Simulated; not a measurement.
An input:

```yaml
crystal:
  lattice:
    - [4.0341296071, 0.0, 0.0]
    - [-2.0170648036, 3.4936587219, 0.0]
    - [0.0, 0.0, 2.473587593]
  atoms:
    - { symbol: Co, position: [0.0, 0.0, 0.0] }
    - { symbol: Co, position: [0.3333333333, 0.6666666667, 0.5] }
    - { symbol: Co, position: [0.6666666667, 0.3333333333, 0.5] }
hamiltonian:
  xc: revpbe
  pseudopotentials:
    kind: paw
    paw:
      Co: "pseudopotentials/Co.paw"
basis:
  ecutwfc: 420
  fft_grid_basis: typed
kpoints:
  mp_grid: { grid: [10, 10, 15], shift: [0, 0, 0] }
magnetization:
  spin_polarized: false
scf:
  occupations: { method: fermi_dirac, width: 0.1 }
  lower_state_search: "off"
output:
  stress: true
  write_density: true
  write_potential: true
  elf: true
  volumetric_format: npy
```

and its output:

```
Engine: dft, x86_64-unknown-linux-gnu
Pseudopotentials: kind: paw
Pseudopotential: Co, paw, valence charge 17, recommended cutoff 420 eV (normal) 
Functional definition: revPBE
  parameter kappa = 1.245
  parameter beta = 0.06672455060314922
  exchange = pbe_x(kappa = kappa, mu = beta*pi^2/3)
  correlation = pbe_c(beta = beta)
Crystal: 3 atoms, lattice volume = 34.862 Å³
Basis set: ecut = 420 eV, 681 PW (Γ)
Bands: 31, of which v1, the nominal top of the filled ones, is band 26 counted from 1 (25 counted from 0)
Symmetry: 24 space group operations
Space group: P6/mmm (ITA 191), of the structure as read, at distance tolerance 3.3e-5 Å
k-points: 112 of 1500
Non-local potential: Co, projectors of the file, l = 0: 3, l = 1: 2, l = 2: 3, l = 3: 1
PAW form: soft (Blöchl's): semilocal exchange-correlation on the pseudo side does not see the compensation charge
PAW frozen core: Co, regenerated for the run's functional, and the local potential with it (the file was generated under x = pbe(κ = 0.804, μ = 0.2195149727645171), c = pbe(β = 0.06672455060314922))
PAW one-centre angular grid: Co, 590 points (default); XC on 64 Gauss nodes
Initial density: superposition of atomic densities (neutral atoms: chi_scale 0, normalization atom), corrected by the library's trained network
Initial wavefunctions: pseudopotential atomic-orbital guess
Functional: x = revpbe(κ = 1.245, μ = 0.2195149727645171), c = pbe(β = 0.06672455060314922)
SCF iter   1: F=—  HF=-15387.756661 eV  |F-HF|=—  |Δ(HF+E_count)|=         —  Δρ=1.54e-2  dr2=7.39e-2  ethr=1.77e-3  ⟨swp⟩=4.2  Hψ=10949  notcnv=0
SCF iter   2: F=—  HF=-15387.757625 eV  |F-HF|=—  |Δ(HF+E_count)|=   9.64e-4  Δρ=1.42e-2  dr2=6.79e-2  ethr=1.45e-4  ⟨swp⟩=1.0  Hψ=4368  notcnv=0
SCF iter   3: F=—  HF=-15387.756727 eV  |F-HF|=—  |Δ(HF+E_count)|=   8.98e-4  Δρ=4.45e-3  dr2=6.78e-3  ethr=1.33e-4  ⟨swp⟩=1.0  Hψ=3472  notcnv=0
SCF iter   4: F=—  HF=-15387.756753 eV  |F-HF|=—  |Δ(HF+E_count)|=   2.53e-5  Δρ=1.66e-3  dr2=3.62e-4  ethr=1.33e-5  ⟨swp⟩=1.0  Hψ=3472  notcnv=0
SCF iter   5: F=—  HF=-15387.756710 eV  |F-HF|=—  |Δ(HF+E_count)|=   4.25e-5  Δρ=3.53e-4  dr2=1.11e-5  ethr=7.10e-7  ⟨swp⟩=1.0  Hψ=3474  notcnv=0
SCF iter   6: F=—  HF=-15387.756730 eV  |F-HF|=—  |Δ(HF+E_count)|=   1.98e-5  Δρ=5.84e-5  dr2=2.34e-7  ethr=2.18e-8  ⟨swp⟩=2.3  Hψ=4663  notcnv=0
SCF iter   7: F=-15387.756730 eV  HF=-15387.756730 eV  |F-HF|=1.17e-9  |Δ(HF+E_count)|=   3.56e-7  Δρ=2.17e-5  dr2=4.56e-8  ethr=1.96e-10  ⟨swp⟩=8.0  Hψ=23653  notcnv=0
SCF 1 converged in 7 iterations: F = -15387.756730 eV  dr2 = 4.56e-8
SCF converged after 7 iterations
Free energy (F): -15387.756730 eV
Harris-Foulkes:  -15387.756730 eV  (|F-HF|=1.17e-9)
Internal energy: -15387.422404 eV  (E = F + TS)
E sigma→0 (E₀):  -15387.589567 eV
Entropy (-TS):   -0.334327 eV (-111.442 meV/atom)
Fermi energy:    17.156799 eV
--- Per-component energies (eV) ---
  E_band       = -799.288407
  E_kinetic    = 1356.710451
  E_local      = -8816.863988  (includes V_loc(G=0)·N_el)
  E_nonlocal   = 1361.021766
  E_hartree    = 3687.916742
  E_xc         = -475.233129
  E_vxc        = -612.417605  (∫ρ·V_xc dr)
  E_paw        = -4554.603929  (= ΣΔE_a)
  E_vpaw       = -1463.570106  (= ΣTr[D̂ρ^β])
  E_aug_tail   = 0.000253  (compensation charges beyond the density's cutoff)
  E_ewald      = -7946.271707
  E_core_change = -0.098862  (= ΣΔE_core)
  E_smearing   = -0.334327  (= −TS)
  E_closure    = -0.000000  (closes the sum)
  Σ components = -15387.756730   (vs F -15387.756730, Δ=0.00e0)
--- Stress (GPa, compression-positive) ---
      -14.772047      -0.000000       0.000000
       -0.000000     -14.772047       0.000000
        0.000000       0.000000     -13.547555
  P = ⅓ Tr σ = -14.3639 GPa (-143.639 kbar)
--- Band table (eV; the first three rows and the last of 112) ---
  k-point 0: bands = ["-77.8886", "-77.8223", "-77.7788", "-41.2511", "-41.2511", "-41.0679", "-41.0679", "-40.9766", "-40.9255", "-40.9255", "-40.8798", "-40.8440", "8.6735", "13.5038", "14.5964", "14.5964", "14.6205", "14.6205", "14.9619", "15.3640", "15.8255", "15.8255", "16.3188", "16.3188", "16.3551", "16.3551", "17.5452", "17.5452", "23.5920", "23.5920", "23.6133"]
  k-point 1: bands = ["-77.8876", "-77.8215", "-77.7781", "-41.2503", "-41.2503", "-41.0659", "-41.0659", "-40.9842", "-40.9260", "-40.9260", "-40.8883", "-40.8515", "8.7917", "13.5711", "14.5509", "14.5509", "14.5795", "14.5795", "15.0708", "15.4341", "15.7642", "15.7642", "16.3479", "16.3479", "16.4024", "16.4024", "17.5156", "17.5156", "23.7208", "23.7215", "23.7215"]
  k-point 2: bands = ["-77.8848", "-77.8192", "-77.7760", "-41.2478", "-41.2478", "-41.0602", "-41.0602", "-41.0053", "-40.9277", "-40.9277", "-40.9123", "-40.8729", "9.1408", "13.7567", "14.4171", "14.4171", "14.4671", "14.4671", "15.3863", "15.6420", "15.6697", "15.6697", "16.3189", "16.3189", "16.5681", "16.5681", "17.4442", "17.4442", "24.0341", "24.0341", "24.0974"]
  k-point 111: bands = ["-77.8387", "-77.8308", "-77.7623", "-41.2827", "-41.1386", "-41.1260", "-41.0988", "-41.0677", "-41.0548", "-40.9862", "-40.9359", "-40.9303", "13.0472", "13.7477", "14.1312", "14.2136", "14.3235", "14.4754", "15.1732", "15.5668", "15.8370", "15.9524", "16.5140", "17.3404", "17.4677", "17.5413", "17.7542", "18.8427", "20.3919", "21.4387", "23.5579"]
```

Cost: the revPBE equation of state behind this (3 atoms in its input) needed 2.3 s of wall time on 2 threads of Intel Xeon 6975P-C (Granite Rapids). The host was shared, so the time is rough. The program was a development build.
